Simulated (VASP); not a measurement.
Set up this calculation in VASP 6.6.1, as the native input.

```
Task                   : relaxation of cell and atoms
Functional             : PBEsol
Potentials or basis    : VASP PAW PBE potentials, release 64 (Zn)
Cutoff                 : 520 eV
k mesh                 : 20 × 20 × 3
Occupations            : methfessel-paxton, width 0.1 eV
Spin                   : no spin polarisation
Dipole correction      : no
Further INCAR settings : ALGO = Normal; EDIFF = 1e-06; IBRION = 2; EDIFFG = -0.01; NSW = 90; ISIF = 3
```

The structure of Zn (an interface model) lies in POSCAR:

```
Zn
1.0
    2.6237631000      0.0000000000      0.0000000000
   -1.3118815500      2.2722455400      0.0000000000
    0.0000000000      0.0000000000     28.8413654000
Zn
12
Direct
    0.0000000000      0.0000000000      0.0000000000
    0.3333330000      0.6666670000      0.0833333300
    0.0000000000      0.0000000000      0.1666666700
    0.3333330000      0.6666670000      0.2500000000
    0.6666670000      0.3333330000      0.3333333300
    0.0000000000      0.0000000000      0.4166666700
    0.6666670000      0.3333330000      0.5000000000
    0.0000000000      0.0000000000      0.5833333300
    0.3333330000      0.6666670000      0.6666666700
    0.6666670000      0.3333330000      0.7500000000
    0.3333330000      0.6666670000      0.8333333300
    0.6666670000      0.3333330000      0.9166666700
```

The cell was built by a generator and needn't be a form met in nature.

One way to write it, as run:

INCAR

```
PREC     = Accurate       # precision mode
ENCUT    = 520            # plane-wave cutoff, eV
EDIFF    = 1E-6           # SCF threshold, eV
ISMEAR   = 1              # smearing method
SIGMA    = 0.1            # smearing width, eV
LREAL    = False          # projectors in reciprocal space
LASPH    = True           # aspherical terms in the spheres
NELM     = 120            # most SCF steps
ALGO     = Normal         # electronic algorithm
ISIF     = 3              # what is computed and relaxed
LWAVE    = False          # write WAVECAR
LCHARG   = False          # write CHGCAR
GGA      = PS             # functional
IBRION   = 2              # ionic algorithm
NSW      = 90             # ionic steps
EDIFFG   = -0.01          # ionic threshold
LATTICE_CONSTRAINTS= .FALSE. .FALSE. .TRUE.
KPAR     = 4
```

KPOINTS

```
Automatic mesh
0
Gamma
  20 20 3
```

Potentials or basis: VASP PAW PBE potentials, release 64 (Zn).

Command:

```console
$ cat potpaw_PBE.64/Zn/POTCAR > POTCAR
$ mpirun -np 4 vasp_std > vasp.out
```

Results of the run:

```
Relaxed volume                         : 14.26 Å³/atom
Relaxed cell                           : a = 2.624 Å, b = 2.624 Å, c = 28.697 Å, α = 90.00°, β = 90.00°, γ = 120.00°
Space group after relaxing (to 0.05 Å) : R-3m (No. 166)
Energy gained by relaxing              : 0.4 meV/atom
Ionic steps                            : 10
Pressure after relaxing                : 0.0 GPa
Largest force after relaxing           : 0.005 eV/Å
Band gap on the k mesh                 : none (metal or under the smearing width)
```

Caveat: the PAW data sets were made with another functional, which shifts forces and pressure a little.

Run time: 27 min on 4 MPI ranks on Intel(R) Xeon(R) 6975P-C (Granite Rapids), on a shared host, peak memory 1.1 GiB a rank.
